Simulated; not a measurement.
A generator proposed this cell of AgI.

The sheet is periodic along a and b; c holds vacuum.

```
Ag I
1.0
     5.13117    0.00000    0.00000
     0.00000    5.13117    0.00000
     0.00000    0.00000   18.00000
Ag I
2 2
Direct
  0.50000 0.50000 0.50000
  0.00000 0.00000 0.50000
  0.00000 0.50000 0.58724
  0.50000 0.00000 0.41276
```

Level of theory: DFT PBE, scalar-relativistic, plane waves, PAW. Settings: cutoff 420 eV, Γ-centred mesh 4×4×1 on the computed 4-atom cell, Gaussian smearing of 0.10 eV; no spin polarisation.

Formation energies are uncorrected and refer to the elements' standard structures at the same level.

Task: What does a single point on this coarse mesh give?

Result: The largest force is 0.34 eV/Å, and the energy is −0.19 eV/atom against the elements. The shortest distance is 3.01 Å.

Task: How much does it gain on relaxing, and where does it end?

Result: Relaxing gains about 0.06 eV/atom in 10 ionic steps and ends at −0.249 eV/atom on the finer mesh. The symmetry stays p4/nmm (No. 64). The area per atom shrinks by 22.0 %, from 6.6 to 5.1 Å². The shortest distance goes from 3.01 Å (Ag–I) to 2.92 Å (Ag–I). In-plane cell: a = 4.533 Å, b = 4.533 Å, γ = 90.0°, thickness 3.67 Å between the outermost nuclei. Ag at height 1.83 Å has 4 I at 2.92 Å and 4 Ag at 3.21 Å; I at height 3.67 Å has 4 Ag at 2.92 Å.

The last run used a 6×6×1 mesh for its 4-atom cell and Gaussian smearing of 0.02 eV. These runs have no spin–orbit coupling, which can matter for I. The reference form of I is held partly by dispersion forces, which this level lacks. The relaxation can't lower the symmetry of the start. Symmetry constrained the relaxation, so the result can be a saddle point.

Wall times with 4 atoms in the input, where recorded: PBE single point, 13 s; PBE cell relaxation (2 runs), 77 to 93 s each. They ran on one thread of Arm Neoverse V2. Launch command: `dft run input.yaml --threads 1 --pin off --max-ram 2048MiB --backend cpu --events-out ev --progress --plain --runs-dir out`. This isn't a like-for-like benchmark. The hosts were shared with other jobs. The program was a development build.
